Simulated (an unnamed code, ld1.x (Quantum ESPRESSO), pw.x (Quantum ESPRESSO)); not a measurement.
**From atom to crystal: ultrasoft potential for iodine (I)**

```
Element                 : iodine (I)
Generator               : ld1.x (Quantum ESPRESSO) 7.5
Type                    : ultrasoft
Functional              : PBEsol
Relativity              : scalar-relativistic
Frozen core             : [Kr] 4d10
Valence charge          : 7
Reference configuration : 5s2 5p5
Partial waves           : 5s (bound): rcut 1.65, rcutus 1.95 bohr; 5s channel at 0.2 Ry: rcut 1.65, rcutus 1.95 bohr; 5p (bound): rcut 1.70, rcutus 2.30 bohr; 5p channel at 2.35 Ry: rcut 1.70, rcutus 2.30 bohr; 5d channel at -0.1 Ry: rcut 1.50, rcutus 2.10 bohr
Local potential         : all-electron potential smoothed inside 2.20 bohr (lloc = -1)
Core correction         : Bessel-smoothed model core, default radius (core density twice the valence density)
Augmentation charge     : PSQ, inside the norm-conserving radii
```

Atomic tests: cutoffs needed: 10 Ry and 18 Ry (the cutoffs (Ry, on a coarse ladder) from which the occupation-weighted sum of valence levels, in a spherical-Bessel basis at the reference potential, stays within 10 and 1 mRy of its value at 400 Ry); ghost test: no extra level below or beside the all-electron valence levels (s, p, d, f tested) (spherical-Bessel basis up to 400 Ry, 20 bohr box); largest excitation error: -284 meV (all-electron minus pseudo) for 5s2 5p1, out of 7 test configurations.

Crystal test: diamond I in pw.x 7.5, no spin, 8³ k-points, Fermi–Dirac smearing 0.01 Ry, cutoffs 40/320 Ry. The reference is all-electron LAPW (unnamed code) with the same functional, mesh and smearing; V0 and B0 come from Birch–Murnaghan fits to the pressures at five volumes. Errors are pseudo minus all-electron; Δ is the rms difference of the E(V) curves that follow from these fits, minima aligned, over ±6 % about the mean V0. Mesh and smearing are coarse, so the numbers serve the comparison and aren't converged zero-temperature values; the lattice is a test structure that the element need not adopt.

All-electron: a0 = 7.702 Å (V0 = 57.11 Å³/atom), B0 = 12.5 GPa.

Task: How far does the potential miss the all-electron equation of state?

Result: mean pressure error (GPa): +0.04; a0 (Å): 7.709; a0 error (%): +0.10; B0 error (%): +0.1; Δ (meV/atom): 0.5.

```json
{"V (Å³/atom)": "54.327", "P all-electron (GPa)": "0.71", "P pseudo (GPa)": "0.76"}
{"V (Å³/atom)": "55.756", "P all-electron (GPa)": "0.32", "P pseudo (GPa)": "0.36"}
{"V (Å³/atom)": "57.186", "P all-electron (GPa)": "-0.02", "P pseudo (GPa)": "0.02"}
{"V (Å³/atom)": "58.616", "P all-electron (GPa)": "-0.30", "P pseudo (GPa)": "-0.27"}
{"V (Å³/atom)": "60.045", "P all-electron (GPa)": "-0.55", "P pseudo (GPa)": "-0.52"}
```

Task: At the middle volume, how do free energy and pressure move when the wave cutoff is lowered (ecutrho held at 320 Ry)?

Result:

```
cutoff (Ry)  shift of F (meV/atom)  shift of P (GPa)
         18                   +7.9             -0.06
         24                   +3.4             -0.01
         32                   +1.0             -0.01
```

The run at the middle volume (29 k-points, 6 iterations) took about 22 s on one core of a shared host (Neoverse-V2, 32 threads, 247 GiB, load 31).
